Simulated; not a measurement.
N started on an O site next to an O vacancy in rutile TiO2, 71 atoms, charge 0

Level of theory: DFT, PBEsol, PAW, plane waves.

Command:

```sh
dft run in.yaml --threads 8 --pin off --max-ram 118750MiB --runs-dir r --events-out ev --progress --plain --backend cuda --devices 0, --max-vram 170GiB
```

The input less its lattice and atoms (starting moments on atoms near the defect: 1 μB in all):

```yaml
crystal:
  symmetry: { detect: false }
kpoints:
  mp_grid: { grid: [1, 1, 1], shift: [0.25, 0.25, 0.25] }
hamiltonian:
  xc: pbesol
magnetization:
  spin_polarized: true
scf:
  occupations: { method: fermi_dirac, width: 0.01 }
relax:
  f_tol: 0.03
  max_steps: 80
  escape_saddle: false
  adjacent_minimum: "off"
output:
  forces: true
  eigenvalues: true
  populations: true
```

Start:

```
Ti O N
1.0
     9.18283    0.00000    0.00000
     0.00000    9.18283    0.00000
     0.00000    0.00000    8.81661
Ti O N
24 46 1
Direct
  0.99939 0.99959 0.00161
  0.00197 0.99857 0.33708
  0.99758 0.99818 0.66928
  0.00049 0.50224 0.00304
  0.00022 0.49825 0.33974
  0.99833 0.49860 0.66613
  0.50168 0.99961 0.00185
  0.49767 0.99634 0.33102
  0.50372 0.00057 0.67165
  0.49955 0.50319 0.99915
  0.50484 0.50027 0.33796
  0.49806 0.50240 0.66839
  0.24523 0.24855 0.16790
  0.25175 0.25138 0.50181
  0.25124 0.24960 0.83866
  0.25002 0.74870 0.16807
  0.24640 0.74879 0.49944
  0.25167 0.75004 0.83477
  0.74982 0.24645 0.16750
  0.75005 0.25343 0.50055
  0.74962 0.25102 0.83391
  0.75281 0.74710 0.16947
  0.75287 0.74909 0.49979
  0.75076 0.75114 0.83506
  0.15268 0.15209 0.99854
  0.15136 0.15195 0.33437
  0.15263 0.15138 0.66406
  0.14934 0.65191 0.99974
  0.15373 0.65370 0.33631
  0.14985 0.65279 0.66668
  0.65624 0.14966 0.99737
  0.65233 0.15165 0.33341
  0.65279 0.15353 0.66257
  0.64888 0.65258 0.00118
  0.65403 0.65240 0.33493
  0.65398 0.65506 0.66803
  0.34556 0.34754 0.00286
  0.34686 0.34832 0.33167
  0.34466 0.34773 0.66248
  0.35013 0.84957 0.99635
  0.34633 0.84632 0.33280
  0.34375 0.84858 0.67038
  0.84983 0.34781 0.00030
  0.84834 0.34839 0.33093
  0.84864 0.34546 0.66710
  0.84486 0.85023 0.99847
  0.84538 0.85031 0.33905
  0.84736 0.84869 0.66526
  0.09757 0.39779 0.16878
  0.09733 0.40002 0.50099
  0.09817 0.40283 0.83471
  0.09838 0.90044 0.16362
  0.09925 0.90189 0.50339
  0.09868 0.89694 0.83309
  0.59520 0.40363 0.16299
  0.59919 0.40412 0.83814
  0.59877 0.90116 0.16868
  0.59946 0.90500 0.50109
  0.59449 0.90392 0.83942
  0.40111 0.09504 0.16343
  0.40359 0.10172 0.49698
  0.40313 0.10078 0.83310
  0.40181 0.60150 0.16847
  0.40276 0.59439 0.83633
  0.90650 0.09430 0.16486
  0.90104 0.09604 0.50080
  0.90397 0.09521 0.83353
  0.90135 0.59919 0.16532
  0.90241 0.59589 0.50136
  0.90021 0.59760 0.83367
  0.60298 0.40197 0.50000
```

Steps:

```csv
step,energy less the first (eV),largest force component (eV/Å)
start,0.000,2.014
1,-1.048,1.088
2,-1.632,1.899
3,-1.983,0.277
4,-2.008,0.139
5,-2.014,0.130
6,-2.023,0.108
7,-2.026,0.044
8,-2.027,0.041
9,-2.029,0.039
10,-2.029,0.028
```

End:

```
Ti O N
1.0
     9.18283    0.00000    0.00000
     0.00000    9.18283    0.00000
     0.00000    0.00000    8.81661
Ti O N
24 46 1
Direct
  0.01343 0.98677 0.00049
  0.98639 0.00771 0.33258
  0.99247 0.01349 0.66875
  0.00075 0.50308 0.00146
  0.99726 0.49484 0.33509
  0.00242 0.49917 0.66810
  0.49782 0.00017 0.00129
  0.50034 0.99793 0.33452
  0.50563 0.00235 0.66775
  0.48899 0.51151 0.00070
  0.51771 0.48071 0.31551
  0.51922 0.48201 0.68567
  0.24680 0.24822 0.16835
  0.25249 0.25013 0.50022
  0.25208 0.25207 0.83506
  0.24846 0.74591 0.17035
  0.22725 0.77211 0.50068
  0.25492 0.75182 0.83093
  0.75381 0.24013 0.16516
  0.73525 0.26411 0.50062
  0.76048 0.24670 0.83623
  0.74788 0.74843 0.16784
  0.74948 0.74746 0.50254
  0.75221 0.75273 0.83437
  0.15321 0.15028 0.99993
  0.15007 0.15432 0.33412
  0.14999 0.15463 0.66765
  0.15502 0.65125 0.99958
  0.15891 0.64804 0.34013
  0.15835 0.64904 0.66228
  0.65483 0.14913 0.99978
  0.65275 0.15138 0.33225
  0.65263 0.15232 0.66934
  0.64921 0.65435 0.00079
  0.64623 0.65256 0.33464
  0.64746 0.65259 0.66651
  0.34557 0.35063 0.00053
  0.34717 0.35226 0.33474
  0.34732 0.35349 0.66658
  0.34863 0.84498 0.00163
  0.35063 0.84158 0.33904
  0.35168 0.84100 0.66088
  0.85091 0.34506 0.00142
  0.84757 0.34720 0.33195
  0.84849 0.34706 0.66875
  0.84949 0.84670 0.00136
  0.84502 0.84983 0.33356
  0.84525 0.84972 0.66726
  0.09752 0.40329 0.16688
  0.09563 0.40137 0.50081
  0.09697 0.40277 0.83403
  0.09968 0.89962 0.17238
  0.09123 0.90801 0.50057
  0.10010 0.90007 0.82877
  0.60146 0.39751 0.15609
  0.60250 0.39838 0.84516
  0.59694 0.90297 0.16701
  0.59847 0.90425 0.50016
  0.59647 0.90223 0.83418
  0.40083 0.09777 0.16780
  0.40079 0.09839 0.50082
  0.40101 0.09767 0.83288
  0.40276 0.59522 0.17146
  0.40465 0.59710 0.82969
  0.90488 0.09592 0.16223
  0.90039 0.09943 0.50060
  0.90392 0.09491 0.83898
  0.90221 0.59897 0.16809
  0.90148 0.59911 0.50008
  0.90209 0.59894 0.83314
  0.59069 0.40926 0.50063
```

The run converged.

Time: 17 s of wall time on one NVIDIA GB200 with 8 processor threads, on a host shared with other runs; peak host memory 2 GiB.

Problem. How much energy did the relaxation gain, and which atom moved most?

Solution. 2.03 eV in 10 steps, from a start with small random displacements; atom 12 (Ti) moved 0.31 Å, the median atom 0.05 Å (drift of the whole cell removed).

The moment started at 1 μB and ended at 1.0 μB; no other spin state is shown. The program warned that the state may not be the lowest. The one k point has no symmetry partners, which can distort the end along one axis.
